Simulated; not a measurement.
The calculation used DFT PBE, scalar-relativistic, plane waves, PAW. Settings: cutoff 420 eV, Γ-centred meshes spaced at most about 0.3 Å⁻¹, and about 0.25 Å⁻¹ or finer for metals (2π included), Gaussian smearing. No spin polarisation.

Temperature and zero-point effects are left out.

Compare these two cells of Sn3C2, each relaxed at this level.

1.

Space group R-3m:H (No. 166). a = 3.514 Å, b = 3.514 Å, c = 24.272 Å, α = 90.00°, β = 90.00°, γ = 120.00°
```json
{"atom": "Sn", "site": "3a", "symmetry": "-3m", "x": "0.0000", "y": "0.0000", "z": "0.0000"}
{"atom": "Sn", "site": "6c", "symmetry": "3m", "x": "0.0000", "y": "0.0000", "z": "0.2215"}
{"atom": "C", "site": "6c", "symmetry": "3m", "x": "0.3333", "y": "0.6667", "z": "0.0644"}
```

2.

Space group P-3m1 (No. 164). a = 3.459 Å, b = 3.459 Å, c = 8.227 Å, α = 90.00°, β = 90.00°, γ = 120.00°
| atom | site | symmetry | x | y | z |
| --- | --- | --- | --- | --- | --- |
| Sn | 1a | -3m. | 0.0000 | 0.0000 | 0.0000 |
| Sn | 2d | 3m. | 0.3333 | 0.6667 | 0.6685 |
| C | 2d | 3m. | 0.3333 | 0.6667 | 0.1750 |

Task: Which is lower in energy, and by how much?

Result: They are level within the accuracy (3 meV/atom apart, with cell 2 the lower in these runs). Cell 1 has the anti-tetradymite type, space group R-3m (No. 166), 17.3 Å³/atom and no gap on its mesh; cell 2 has space group P-3m1 (No. 164), 17.0 Å³/atom and no gap. Counting C atoms around Sn (those within 1.25 times the shortest such distance or 1.15 times the sum of covalent radii, 1.27 where that leaves under three; the shortest distance is added where it exceeds 1.18 times the sum of covalent radii; a slash parts the counts of unlike sites), cell 1 has Sn 3/6 from 2.6 Å and cell 2 has Sn 3/6. Even the lower one lies +1.02 eV/atom against the reference forms of the elements (uncorrected), so neither is stable at this level. Both come from invented guesses. The lowest form computed isn't among them: it has space group P6/mmm (No. 191), 21.0 Å³/atom and lies 257 meV/atom below the best shown.

The k mesh leaves some 4 meV/atom of noise in the energy of each metallic cell. Cells relaxed within their symmetry can be saddle points. Some types were kept out of the candidates beforehand, so the set may lack a known form.
